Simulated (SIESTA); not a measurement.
This SIESTA 5.4.2 run on CrB needs a look.

File CrB.fdf:

```
SystemName                      CrB
SystemLabel                     CrB
NumberOfSpecies                 2
NumberOfAtoms                   2
%block ChemicalSpeciesLabel
  1  24 Cr
  2   5 B
%endblock ChemicalSpeciesLabel

LatticeConstant                 1.0 Ang
%block LatticeVectors
     0.0000000000     2.0796800000     2.0796800000
     2.0796800000     0.0000000000     2.0796800000
     2.0796800000     2.0796800000     0.0000000000
%endblock LatticeVectors
AtomicCoordinatesFormat         Ang
%block AtomicCoordinatesAndAtomicSpecies
     2.0796800000     2.0796800000     2.0796800000  1
     0.0000000000     0.0000000000     0.0000000000  2
%endblock AtomicCoordinatesAndAtomicSpecies

%block kgrid.MonkhorstPack
    8   0   0  0.0
    0   8   0  0.0
    0   0   8  0.0
%endblock kgrid.MonkhorstPack
XC.Functional                   GGA
XC.Authors                      PBE
PAO.BasisSize                   DZP
PAO.EnergyShift                 0.003 Ry
Mesh.Cutoff                     800 Ry
Spin                            polarized
%block DM.InitSpin
    1   3.000
    2   0.000
%endblock DM.InitSpin
OccupationFunction              FD
ElectronicTemperature           0.05 eV
MaxSCFIterations                75
SCF.MustConverge                false
SCF.Mixer.Method                Linear
SCF.Mixer.Weight                1.3
SCF.Mixer.History               10
SCF.DM.Tolerance                5.0e-05
SCF.H.Tolerance                 1.0e-03 eV
WriteForces                     true
Charge.Mulliken                 end
%block PAO.Basis
  Cr 5
  n=3 0 2
    2.885 0.000
  n=4 0 2
    8.703 0.000
  n=3 1 2
    3.267 0.000
  n=4 1 1
    8.703
  n=3 2 2
    6.381 0.000
%endblock PAO.Basis
```

Potentials or basis: PseudoDojo 0.4 standard (PBE files), DZP (energy shift 0.003 Ry; two zetas on semicore shells).

Launch:

```bash
$ siesta < CrB.fdf > CrB.out 2>&1
```

CrB.out:

```text
Version         : 5.4.2

                           ***********************
                           *  WELCOME TO SIESTA  *
                           ***********************

 NOTE: Siesta V5 introduces some new defaults for basis-set generation
 NOTE: which might lead to slightly different numerical results.
 NOTE: Please see the manual for full details and compatibility measures.

[... 555 lines left out ...]
redata: Using Saved Data (generic)                  =   F
redata: Use continuation files for DM               =   T
redata: Neglect nonoverlap interactions             =   F
redata: Method of Calculation                       = Diagonalization
redata: Electronic Temperature                      =   580.2259 K
redata: Fix the spin of the system                  =   F
redata: Max. number of TDED Iter                    =        1
redata: Number of TDED substeps                     =        3
redata: Dynamics option                             = Single-point calculation
m_mixing: Mixing weight should be: 0 < weight <= 1
Stopping Program from Node:    0
m_mixing: Mixing weight should be: 0 < weight <= 1
Stopping Program from Node:    0
```

Task: What happened, and what is wrong with the input?

Result: The input was rejected before any iteration. The input holds a flaw that was put in on purpose: linear mixing with far too large a weight (SCF.Mixer.Method = Linear; SCF.Mixer.Weight = 1.3).
